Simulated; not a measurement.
# FeSb (rocksalt type): the cost of one run

Computed with an electronic-structure code (DFT, LDA, all-electron LAPW, scalar-relativistic, unless a step's input says otherwise).

## (1) The starting structure

The structure is cubic, space group Fm-3m (No. 225). Conventional cell: a = 4.297 Å, b = 4.297 Å, c = 4.297 Å, α = 90.00°, β = 90.00°, γ = 90.00°. Fe (site symmetry m-3m) has 6 Sb at 2.15 Å as nearest neighbours. Sb (site symmetry m-3m) has 6 Fe at 2.15 Å as nearest neighbours.

Structure file:

```
CELL_PARAMETERS angstrom
0.00000 2.14858 2.14858
2.14858 0.00000 2.14858
2.14858 2.14858 0.00000
ATOMIC_POSITIONS crystal
Fe 0.00000 0.00000 0.00000
Sb 0.50000 0.50000 0.50000
```

Atoms are numbered in the order of the input: Fe1, Sb2.

## (2) Rocksalt at the PAW cell, LAPW

input.yaml

```yaml
crystal:
  lattice:
    - [0.0, 2.1485784754, 2.1485784754]
    - [2.1485784754, 0.0, 2.1485784754]
    - [2.1485784754, 2.1485784754, 0.0]
  atoms:
    - { symbol: Fe, position: [0.0, 0.0, 0.0], spin: 2.5 }
    - { symbol: Sb, position: [0.5, 0.5, 0.5] }
magnetization:
  spin_polarized: true
kpoints:
  mp_grid: { grid: [15, 15, 15] }
scf:
  occupations: { method: fermi_dirac, width: 0.1 }
hamiltonian:
  xc: lda
  pseudopotentials: { kind: all_electron, lapw: { basis_error: 0.0005 } }
output:
  forces: true
  stress: true
  eigenvalues: true
  populations: true
```

On the command line:

```console
$ dft run input.yaml --threads 2 --pin off --max-ram 7168MiB --backend cpu --events-out ev --progress --plain --runs-dir out
```

**Question.** How long does this run take on 2 threads of Arm Neoverse V2, shared host, and how much memory does it need?

About 52 s, with a peak of 0.92 GiB.
